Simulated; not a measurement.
A trial form of Ga2PN

The calculation used DFT PBE, scalar-relativistic, plane waves, PAW. Cutoff 420 eV, Gaussian smearing, Γ-centred meshes. Cell and atoms relax first on a coarse mesh, the cell is then made exact in the group found at 0.06 to 0.08 Å, and last on a converged mesh; the steps can't lower the symmetry of their start. No spin polarisation.

The guess for Ga2PN was proposed by analogy with related compounds (P-4m2, No. 115). Its size is a guess.

```cif
data_structure
_symmetry_space_group_name_H-M 'P 1'
_symmetry_Int_Tables_number 1
_cell_length_a 3.5700
_cell_length_b 3.5700
_cell_length_c 5.0500
_cell_angle_alpha 90.000
_cell_angle_beta 90.000
_cell_angle_gamma 90.000
_cell_volume 64.36
loop_
_atom_site_label
_atom_site_type_symbol
_atom_site_fract_x
_atom_site_fract_y
_atom_site_fract_z
_atom_site_occupancy
Ga1 Ga 0.50000 0.00000 0.69000 1
Ga2 Ga 0.00000 0.50000 0.31000 1
P1 P 0.00000 0.00000 0.00000 1
N1 N 0.50000 0.50000 0.50000 1
```

Formation energies are uncorrected and refer to the elements' standard structures at the same level (N₂ as a molecule). The references include black phosphorus.

Question: What does it relax into?

Answer: The symmetry stays P-4m2 (No. 115). The volume per atom shrinks by 0.8 %, from 16.1 to 16.0 Å³. The shortest distance goes from 2.03 Å (Ga–N) to 2.07 Å (Ga–N). Conventional cell: a = 3.567 Å, c = 5.019 Å. Ga has 2 N at 2.07 Å and 2 P at 2.31 Å; P is surrounded by 4 Ga at 2.31 Å; N is surrounded by 4 Ga at 2.07 Å.

```
Ga P N
1.0
     3.56658    0.00000    0.00000
     0.00000    3.56658    0.00000
     0.00000    0.00000    5.01865
Ga P N
2 1 1
Direct
  0.50000 0.00000 0.70809
  0.00000 0.50000 0.29191
  0.00000 0.00000 0.00000
  0.50000 0.50000 0.50000
```

Question: Give its energy and gap.

Answer: The formation energy is −0.20 eV/atom. The gap on the 10×10×8 mesh of the 4-atom cell is 0 eV (the bands meet within 0.015 eV).

The last run used Gaussian smearing of 0.10 eV. The zero gap may come from the functional, which often closes small gaps. The reference form of P is held partly by dispersion forces, which this level lacks. Symmetry constrained the relaxation, so the result can be a saddle point. Another cell of the same search, in I-42d, lies 96 meV/atom lower, so this cell isn't the stable form at this level.

Wall times, where recorded: PBE single point (2 runs, 4 atoms), 15 to 16 s each; PBE cell relaxation (3 runs, 4 to 8 atoms), 11 s to 2.1 min each. They ran on one thread of Intel Xeon Platinum 8259CL (Skylake/Cascade Lake). Launch command: `dft run input.yaml --threads 1 --pin off --max-ram 2560MiB --backend cpu --events-out ev --progress --plain --runs-dir out`. Each time covers all that its run computed. The hosts were shared, and the program was a development build.
